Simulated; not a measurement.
The calculation used DFT PBE, scalar-relativistic, plane waves, PAW. Cutoff 420 eV, Γ-centred meshes of about 0.25 Å⁻¹ or finer for metals and 0.3 Å⁻¹ for insulators (2π included), Gaussian smearing. No spin polarisation.

A search over trial structures of Si4Br3 gave this relaxed cell.

Space group P-3m1 (No. 164). a = 3.948 Å, b = 3.948 Å, c = 29.695 Å, α = 90.00°, β = 90.00°, γ = 120.00°
```
atom  site  symmetry       x       y       z
  Si    2d       3m. 0.3333  0.6667  0.3632
  Si    2c       3m. 0.0000  0.0000  0.3390
  Si    2d       3m. 0.3333  0.6667  0.0650
  Si    2c       3m. 0.0000  0.0000  0.0400
  Br    2d       3m. 0.3333  0.6667  0.4389
  Br    2c       3m. 0.0000  0.0000  0.2633
  Br    2d       3m. 0.3333  0.6667  0.1407
```

Q: Does it survive phonon and random-displacement tests?

A: As far as tested, yes. The phonons at Γ show no imaginary mode. After random moves of the atoms it relaxes back. Other q points weren't tested. Si on its first site has 1 Br at 2.25 Å and 3 Si at 2.39 Å; Si on its second site is surrounded by 1 Br at 2.25 Å and 3 Si at 2.39 Å; around Si on its third site lie 1 Br at 2.25 Å and 3 Si at 2.40 Å; Br on its first site is surrounded by 1 Si at 2.25 Å; 3 more sites not described.

Weakly bound directions are ill-defined at this level, which has no dispersion term.

Wall-clock times, where recorded: PBE cell relaxation (14 atoms), 3.2 min on one thread; PBE phonon run, 16 min on 3 threads. They ran on Arm Neoverse V2. The times give a sense of scale, and aren't a controlled comparison. The hosts were shared, so the times are rough. The program was a development build.
